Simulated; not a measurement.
All numbers below come from DFT PBE, scalar-relativistic, plane waves, PAW. All cells share a 420 eV cutoff and Γ-centred k meshes spaced at most about 0.3 Å⁻¹ (2π included). No spin polarisation.

Temperature and zero-point effects are left out.

Two relaxed structures of Cd4TeSe3:

A. Space group Pmm2 (No. 25), orthorhombic, a = 4.461 Å, b = 8.926 Å, c = 6.279 Å. Cd on a site of symmetry m is surrounded by 3 Se at 2.68–2.70 Å and 1 Te at 2.84 Å; Cd on a site of symmetry mm2 has 4 Se at 2.70 Å; Cd on a second site of symmetry mm2 has 2 Se at 2.70 Å and 2 Te at 2.83 Å; Te has 4 Cd at 2.83–2.84 Å; around Se on a site of symmetry m lie 4 Cd at 2.70 Å; 1 more site not described.

B. Space group P-43m (No. 215), cubic, a = 6.302 Å. Cd has 3 Se at 2.70 Å and 1 Te at 2.82 Å; around Te lie 4 Cd at 2.82 Å; Se has 4 Cd at 2.70 Å.

**Question.** Which placement of the atoms is lower in energy, and by how much?

**Answer.** They are level within the accuracy (2 meV/atom apart, with A the lower in these runs). The two share one framework of sites and differ in which element sits where. A has Te and Se ordered on zinc blende sites, space group Pmm2 (No. 25), 31.3 Å³/atom and a gap of 0.33 eV on its mesh; B has Te and Se ordered on zinc blende sites, space group P-43m (No. 215), 31.3 Å³/atom and a gap of 0.43 eV. Counting Se or Te atoms around Cd (for each partner element, those within 1.25 times its shortest distance or 1.15 times the sum of covalent radii, where it is the nearest in units of that sum or under 1.3), A and B both have Cd 4. Origin: A, reached from a Materials Project cell; B, invented.

Spin–orbit coupling, which can matter for Te, is left out. Kohn–Sham gaps at this level usually fall short of measured ones. The missing spin–orbit coupling can work the other way here. Cells relaxed within their symmetry can be saddle points.
